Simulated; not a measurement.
A crystal relaxed with r2SCAN in a plane-wave code has space group R-3m:H (No. 166) and a = 3.631 Å, c = 15.116 Å.

```tsv
atom	site	x	y	z
Li	3a	0.0000	0.0000	0.0000
La	3b	0.6667	0.3333	0.8333
Xx	6c	0.3333	0.6667	0.9143
```

r2SCAN gives an indirect gap of 4.49 eV, from L to F; the least direct gap is 4.84 eV at k = (1/4, -3/8, -3/8). The HSE06 gap is indirect, 5.38 eV (L to F), below the direct gap of 5.81 eV at k = (1/4, -3/8, -3/8). Meshes: r2SCAN 8×8×8, HSE06 6×6×6. r2SCAN's ε∞ is 4.2 along x and y, 3.3 along z.

Question: Which element is Xx?
A. S
B. O
C. Se
D. Te

Answer: B. Xx is O: LiLaO2 as one 4-atom ordering (R-3m) on the rocksalt lattice. Li is surrounded by 6 O at 2.46 Å; La is surrounded by 6 O at 2.43 Å; O is surrounded by 3 La at 2.43 Å and 3 Li at 2.46 Å.

The calculation is spin-unpolarised, and the structure need not be a phase that has been made.

The runs are scalar-relativistic, without spin-orbit coupling.

Coordinates of k points refer to the reciprocal vectors of the primitive cell of the runs.

Time and hardware: 8 timed runs behind this (inputs of 4 atoms) needed 3.5 s to 4.3 min of wall time each (median 24 s), on 2 threads of Arm Neoverse V1. Among them: r2SCAN single point, 7.4 s; HSE06 single point, 4.3 min. This isn't a like-for-like benchmark. The hosts were shared with other jobs. The program was a development build.
